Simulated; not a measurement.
The calculation used DFT PBE, scalar-relativistic, plane waves, PAW. Cutoff 420 eV, Γ-centred meshes of about 0.25 Å⁻¹ or finer for metals and 0.3 Å⁻¹ for insulators (2π included), Gaussian smearing. Collinear spin where magnetic atoms keep a moment.

These are static total energies at zero pressure.

Compare these two cells of ScF, each relaxed at this level.

1. (ferromagnetic moments up to 0.3 μB)

```
Sc F
1.0
     1.63295    0.94278    8.03392
    -1.63295    0.94278    8.03392
     0.00000   -1.88557    8.03392
Sc F
2 2
Cartesian
  0.0000 0.0000 14.7878
  0.0000 0.0000 9.3139
  0.0000 0.0000 21.6827
  0.0000 0.0000 2.4190
```

2. (no moments)

```
Sc F
1.0
     3.49533    0.00000    0.00000
     0.00000    3.49533    0.00000
     0.00000    0.00000    5.19602
Sc F
2 2
Cartesian
  1.7477 0.0000 3.7904
  0.0000 1.7477 1.4056
  1.7477 1.7477 0.0000
  0.0000 0.0000 0.0000
```

Task: Which would you expect to be lower, and how large is the difference?

Result: Cell 1 is lower, by 25 meV/atom. Cell 1 has space group R-3m (No. 166), 18.6 Å³/atom and no gap on its mesh; cell 2 has the litharge type, space group P4/nmm (No. 129), 15.9 Å³/atom and no gap. Counting F atoms around Sc (those within 1.25 times the shortest such distance or 1.15 times the sum of covalent radii, 1.27 where that leaves under three), cell 1 has Sc 3 and cell 2 has Sc 4. Their magnetic states differ too, which can make part of the margin. Both come from trial cells of a structure search.

For metals, differences of a few meV/atom aren't resolved. Weakly bound directions are ill-defined at this level, which has no dispersion term (R-3m), and this can change margins and order among such cells. Another magnetic order may lie lower. Trial moments fell under 0.15 μB along the way in P4/nmm; another start might hold them. With atoms moved at random, cell 2 came back. Cell 1 had no clear such test and can be a saddle point.

Wall times with 4 atoms in the input, where recorded: PBE single point (2 runs), 13 to 14 s each; PBE cell relaxation (2 runs), 55 s to 13 min each. They ran on one thread of Intel Xeon Platinum 8375C (Ice Lake). Launch command: `dft run input.yaml --threads 1 --pin off --max-ram 2560MiB --backend cpu --events-out ev --progress --plain --runs-dir out`. The times give a sense of scale, and aren't a controlled comparison. The hosts were shared with other jobs. The program was a development build.
